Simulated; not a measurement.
Method: DFT PBE, scalar-relativistic, plane waves, PAW. All cells share a 420 eV cutoff and Γ-centred k meshes spaced at most about 0.3 Å⁻¹ (about 0.25 or finer for metals, 2π included). No spin polarisation.

These are static total energies at zero pressure.

Two relaxed structures of MoW7:

A.

```yaml
crystal:
  lattice:
    - [4.49982, 0.00000, 0.00000]
    - [0.00000, 4.49982, 0.00000]
    - [0.00000, 0.00000, 6.35873]
  atoms:
    - { symbol: Mo, position: [0.00000, 0.00000, 0.00000] }
    - { symbol: W, position: [0.00000, 0.50000, 0.75041] }
    - { symbol: W, position: [0.50000, 0.50000, 0.00000] }
    - { symbol: W, position: [0.00000, 0.00000, 0.50000] }
    - { symbol: W, position: [0.50000, 0.50000, 0.50000] }
    - { symbol: W, position: [0.50000, 0.00000, 0.75041] }
    - { symbol: W, position: [0.00000, 0.50000, 0.24959] }
    - { symbol: W, position: [0.50000, 0.00000, 0.24959] }
```

B.

```yaml
crystal:
  lattice:
    - [3.18392, 0.00000, 0.00000]
    - [0.00000, 3.18392, 0.00000]
    - [0.00000, 0.00000, 12.70080]
  atoms:
    - { symbol: Mo, position: [0.00000, 0.00000, 0.00000] }
    - { symbol: W, position: [0.50000, 0.50000, 0.87557] }
    - { symbol: W, position: [0.50000, 0.50000, 0.12442] }
    - { symbol: W, position: [0.00000, 0.00000, 0.75048] }
    - { symbol: W, position: [0.00000, 0.00000, 0.24952] }
    - { symbol: W, position: [0.50000, 0.50000, 0.37489] }
    - { symbol: W, position: [0.50000, 0.50000, 0.62511] }
    - { symbol: W, position: [0.00000, 0.00000, 0.50000] }
```

Question: Which placement of the atoms is lower in energy, and by how much?

Answer: They are level within the accuracy (under 1 meV/atom apart). The two share one framework of sites and differ in which element sits where. A has Mo and W ordered on bcc sites, space group P4/mmm (No. 123), 16.1 Å³/atom and no gap on its mesh; B has Mo and W ordered on bcc sites, space group P4/mmm (No. 123), 16.1 Å³/atom and no gap. Counting all near atoms (those within 1.25 times the shortest distance at each site; a plus sign parts nearer from farther groups), A and B both have Mo 8+6, W 8+6. In A, Mo has 8 W at 2.75 Å and 6 W at 3.18 Å; around W on a site of symmetry 2mm lie 2 Mo at 2.75 Å, 6 W at 2.75–2.76 Å and 6 W at 3.17–3.18 Å; W on a site of symmetry 4/mmm has 8 W at 2.75 Å, 2 W at 3.18 Å and 4 Mo at 3.18 Å; 2 more sites not described. In B, around Mo lie 8 W at 2.75 Å, 2 W at 3.17 Å and 4 Mo at 3.18 Å; W on a site of symmetry 4mm has 4 Mo at 2.75 Å, 4 W at 2.76 Å and 6 W at 3.16–3.18 Å; W on a second site of symmetry 4mm is surrounded by 8 W at 2.76 Å, 1 Mo at 3.17 Å and 5 W at 3.18 Å; 2 more sites not described. Both come from invented guesses.

For metals, differences of a few meV/atom aren't resolved. Spin–orbit coupling, which can matter for W, is left out.
